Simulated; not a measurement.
Run this with the DFT code, driven from Python and show what comes out.

`prototypes_csk3.py`
```python
import logging
import sys

import dft as az
import numpy as np
import spglib

logging.basicConfig(stream=sys.stdout, format="%(name)s: %(message)s")
log = logging.getLogger("csk3")
log.setLevel(logging.INFO)


def fe3al(first, second, a):
    return (
        az.Lattice.fcc(a)
        .space_group(225)
        .atom(first, (0, 0, 0))
        .atom(second, (0.5, 0.5, 0.5))
        .atom(second, (0.25, 0.25, 0.25))
        .primitive()
    )


def reo3(A, B, a):
    return (
        az.Lattice.cubic(a)
        .space_group(221)
        .atom(A, (0, 0, 0))
        .atom(B, (0.5, 0, 0))
    )


def cu3au(first, second, a):
    return (
        az.Lattice.cubic(a)
        .space_group(221)
        .atom(first, (0, 0, 0))
        .atom(second, (0, 0.5, 0.5))
    )


def solve(name, crystal, relax=True):
    calc = (
        crystal.calculation()
        .functional(az.Functional.R2SCAN)
        .basis(550)
        .kpoints(spacing=0.39)
        .occupations("fermi_dirac", width=0.1)
        .stress()
        .band_table()
    )
    if relax:
        calc = calc.relax(force_tolerance=0.01, max_steps=60, cell=True)
    return calc.run(threads=1, backend="cpu")

def bulk_modulus(name, outcome, step=0.02):
    # B = -V dP/dV from the pressures of two uniformly scaled cells, atoms held at their fractions
    pressure = []
    for factor in (1 - step, 1.0, 1 + step):
        cell = az.Crystal(lattice=az.Lattice.of(outcome.lattice.cell_ang * factor ** (1 / 3)))
        for site in outcome.report["lattice"]["sites"]:
            cell = cell.atom(site["symbol"], site["position_frac"])
        pressure.append(np.trace(solve(name, cell, relax=False).report["stress_gpa"]) / 3)
    slope, bend = (pressure[0] - pressure[2]) / (2 * step), abs(pressure[0] + pressure[2] - 2 * pressure[1])
    # a jump of mesh or basis between the cells shows as a kink: no modulus then
    return float(slope) if bend < 12 * step**2 * abs(slope) + 0.15 and abs(pressure[1]) < 1.5 else float("nan")

def relaxed_twice(name, crystal):
    # the second pass draws mesh and plane waves anew for the relaxed cell
    first = solve(name, crystal)
    again = az.Crystal(lattice=az.Lattice.of(first.lattice.cell_ang))
    for site in first.report["lattice"]["sites"]:
        again = again.atom(site["symbol"], site["position_frac"])
    return solve(name, again)


def pressure_gpa(outcome):
    return float(np.trace(outcome.report["stress_gpa"]) / 3)


def space_group(outcome):
    sites = outcome.report["lattice"]["sites"]
    kinds = sorted({site["symbol"] for site in sites})
    cell = (outcome.lattice.cell_ang, [site["position_frac"] for site in sites], [kinds.index(site["symbol"]) for site in sites])
    return spglib.get_spacegroup(cell, symprec=0.01)


def volume_per_atom(outcome):
    return abs(np.linalg.det(outcome.lattice.cell_ang)) / len(outcome.lattice.sites)

phases = {}
phases["Fe3Al"] = fe3al("Cs", "K", 11.17)
phases["ReO3"] = reo3("Cs", "K", 7.68)
phases["Cu3Au"] = cu3au("Cs", "K", 7.03)

done = {name: relaxed_twice(name, crystal) for name, crystal in phases.items()}

energy = {name: o.report["energy_sigma0_ev"] / len(o.lattice.sites) for name, o in done.items()}
lowest = min(energy.values())
rows = [(name, len(o.lattice.sites), 1000 * (energy[name] - lowest), pressure_gpa(o), space_group(o), volume_per_atom(o), bulk_modulus(name, o)) for name, o in done.items()]
rows.sort(key=lambda row: row[2])
log.info("     phase       atoms  dE (meV/atom)     P (GPa)  space group  V (A^3/atom)     B (GPa)")
for row in rows:
    log.info(f"{str(row[0]):>10}  {row[1]:10d}  {row[2]:13.1f}  {row[3]:10.2f}  {str(row[4]):>11}  {row[5]:12.3f}  {row[6]:10.0f}")
```

```console
$ python prototypes_csk3.py
csk3:      phase       atoms  dE (meV/atom)     P (GPa)  space group  V (A^3/atom)     B (GPa)
csk3:      Fe3Al           4            0.0       -0.01  Fm-3m (225)        87.104           3
csk3:      Cu3Au           4           46.3        0.00  Pm-3m (221)        88.492           3
csk3:       ReO3           4          421.3       -0.01  Pm-3m (221)       181.943           1
```

Notes:
- These settings explore the input space; cutoff and mesh may be short of convergence.
- For the metals among these phases the mesh is modest: differences between phases can be off by up to 40 meV an atom.
- Pressure is positive in compression.
- The cells are built on prototypes, so most aren't the phase found in nature. Rows bear the name of their start, and a relaxation keeps or raises the symmetry. Differences under about 40 meV an atom lie within the error of mesh and functional.
- Hardware and time: 5.4 min on 1 thread of Arm Neoverse V2, with other jobs on the host, peak memory 2.4 GiB.

(Lines on the test bed's own set-up are left out of the output.)
